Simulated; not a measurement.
GeSi (zincblende), relaxed with r2SCAN. Space group F-43m (No. 216), cubic; a = 5.545 Å in the conventional setting, 21.31 Å³ an atom. Around Ge lie 4 Si at 2.40 Å; around Si lie 4 Ge at 2.40 Å.

The axes x, y and z are those of this cell:
```
Ge Si
1.0
     0.00000    2.77233    2.77233
     2.77233    0.00000    2.77233
     2.77233    2.77233    0.00000
Ge Si
1 1
Cartesian
  0.0000 0.0000 0.0000
  1.3862 1.3862 1.3862
```

Unstrained: The PBE gap is indirect, 0.563 eV (Γ to Γ–X (0.84 of the way from Γ)), below the direct gap of 1.646 eV at Γ. With r2SCAN the valence top lies at Γ and the conduction bottom at Γ–X (0.84 of the way from Γ), 0.773 eV higher; the smallest vertical gap, at Γ, is 2.154 eV. HSE06 gives an indirect gap of 1.099 eV, from Γ to Γ–X (0.84 of the way from Γ); the least direct gap is 2.555 eV at Γ. Meshes: PBE 8×8×8, r2SCAN 8×8×8, HSE06 6×6×6. Strains are changes of length per length. After each strain the atoms were relaxed again with r2SCAN within the symmetry that the strain leaves, so tilts or polar shifts that break it weren't tested; points keep the names that they have in the unstrained zone. Spin-unpolarised throughout. Whether this structure exists isn't addressed.

(1) Apply isotropic +2.0 % on every length. How far does the gap move, against the unstrained cell?

(2) Estimate what epitaxial -5.0 % in the plane normal to [111], free normal strain +2.03 % does to the gap.

(3) Apply isotropic +3.0 % on every length. How far does the gap move, against the unstrained cell?

(4) One strain changed the r2SCAN stress by xx -0.26, yy -0.26, zz -0.74 GPa (compression positive) and the gap by -0.019 eV (PBE), -0.021 eV (r2SCAN), -0.021 eV (HSE06). Which kind of strain was it, and roughly how large?

(5) Estimate what epitaxial -3.0 % in the xy plane, free normal strain +2.10 % does to the gap.

Results:

(1) PBE: the gap goes from 0.563 to 0.652 eV (+0.089 eV); the edges go from Γ → Γ–X (0.84) to Γ → Γ–X (0.83). r2SCAN: the gap goes from 0.773 to 0.855 eV (+0.082 eV); the edges go from Γ → Γ–X (0.84) to Γ → Γ–X (0.83). HSE06: the gap goes from 1.099 to 1.182 eV (+0.083 eV); the edges go from Γ → Γ–X (0.84) to Γ → Γ–X (0.83). The r2SCAN energy rises by 18.8 meV an atom.

(2) PBE: gap 0.56 before, none (overlap 0.09) after (eV); it has closed; with r2SCAN the top three valence levels at Γ, degenerate before, become 2+1 from the top over 896 meV. r2SCAN: the gap goes from 0.773 to 0.097 eV (-0.676 eV); the edges go from Γ → Γ–X (0.84) to Γ → X; so small a gap is at the limit of these settings. HSE06: the gap goes from 1.099 to 0.421 eV (-0.678 eV); the edges go from Γ → Γ–X (0.84) to Γ → X. The r2SCAN energy rises by 77.4 meV an atom.

(3) PBE: the gap goes from 0.563 to 0.580 eV (+0.017 eV); the edges go from Γ → Γ–X (0.84) to Γ → L. r2SCAN: the gap goes from 0.773 to 0.865 eV (+0.092 eV); the edges go from Γ → Γ–X (0.84) to Γ → L. HSE06: the gap goes from 1.099 to 1.202 eV (+0.103 eV); the edges go from Γ → Γ–X (0.84) to Γ → L. The r2SCAN energy rises by 40.9 meV an atom.

(4) Uniaxial +0.5 % along z, other directions held. The pattern of the stress gives the kind; the size needs the stiffness, so it is an estimate.

(5) PBE: the gap goes from 0.563 to 0.208 eV (-0.355 eV); with r2SCAN the top three valence levels at Γ, degenerate before, become 2+1 from the top over 440 meV. r2SCAN: the gap goes from 0.773 to 0.405 eV (-0.368 eV). HSE06: the gap goes from 1.099 to 0.730 eV (-0.369 eV). The r2SCAN energy rises by 21.2 meV an atom.

Spin-orbit coupling is left out.

Where an edge lies off the special points, it is a point of the mesh or the k point where a search put PBE's edge or least direct gap, reused for the other functionals, whose own edges may lie a little apart.

The meshes of the hybrids are coarse, so their gaps aren't converged to the digits shown.

The splittings at Γ are without spin-orbit coupling, which regroups them where it is of like size or larger.

Wall-clock times with 2 atoms in the input: PBE single point (6 runs), 4.6 to 5.9 s each; r2SCAN single point (6 runs), 8.7 to 13 s each; HSE06 single point (6 runs), 2.9 to 4.8 min each. They ran on 2 threads (processor not recorded). Launch command: `dft run input.yaml --threads 2 --pin off --max-ram 2211MiB --backend cpu --events-out ev --progress --plain --runs-dir out`. This isn't a like-for-like benchmark. The program was a development build.
